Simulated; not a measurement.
HgO, DFT, PBEsol, PAW with the program's default frozen-core files, scalar-relativistic, run on 1 thread of Intel(R) Xeon(R) Platinum 8259CL CPU @ 2.50GHz (Skylake/Cascade Lake) on a shared host.

The cell was built from the rocksalt type and relaxed in the same program, and has space group Fm-3m; it needn't be a known or the stable phase.

Command: `dft run input.yaml --threads 1 --pin off --max-ram 2048MiB --backend cpu --events-out ev --progress --plain --runs-dir out`

```yaml
crystal:
  lattice:
    - [0.0, 2.4609401185, 2.4609401185]
    - [2.4609401185, 0.0, 2.4609401185]
    - [2.4609401185, 2.4609401185, 0.0]
  atoms:
    - { symbol: Hg, position: [0.0, 0.0, 0.0] }
    - { symbol: O, position: [0.5, 0.5, 0.5] }
kpoints:
  mp_grid: { grid: [13, 13, 13] }
  band_path:
    path:
      - [0.0, 0.0, 0.0]
      - [0.5, 0.0, 0.5]
      - [0.625, 0.25, 0.625]
      - [0.375, 0.375, 0.75]
      - [0.0, 0.0, 0.0]
      - [0.5, 0.5, 0.5]
      - [0.5, 0.25, 0.75]
      - [0.5, 0.0, 0.5]
    npoints: 5
scf:
  occupations: { method: fermi_dirac, width: 0.05 }
hamiltonian:
  xc: pbesol
  pseudopotentials: { kind: paw }
output:
  forces: true
  stress: true
  eigenvalues: true
  efg: { contact_densities: true }
```

**Question.** How large is the problem that the program sets up?

**Answer.** 84 irreducible k-points, 561 plane waves at Γ, 17 bands.

**Question.** About how long does it take?

**Answer.** 6.7 s of wall time for 7 SCF iterations. Times on shared machines scatter by tens of per cent.

**Question.** And the same cell and mesh by all-electron LAPW, asked for forces, stress, eigenvalues and the same band path, on the same hardware?

**Answer.** 33 s.
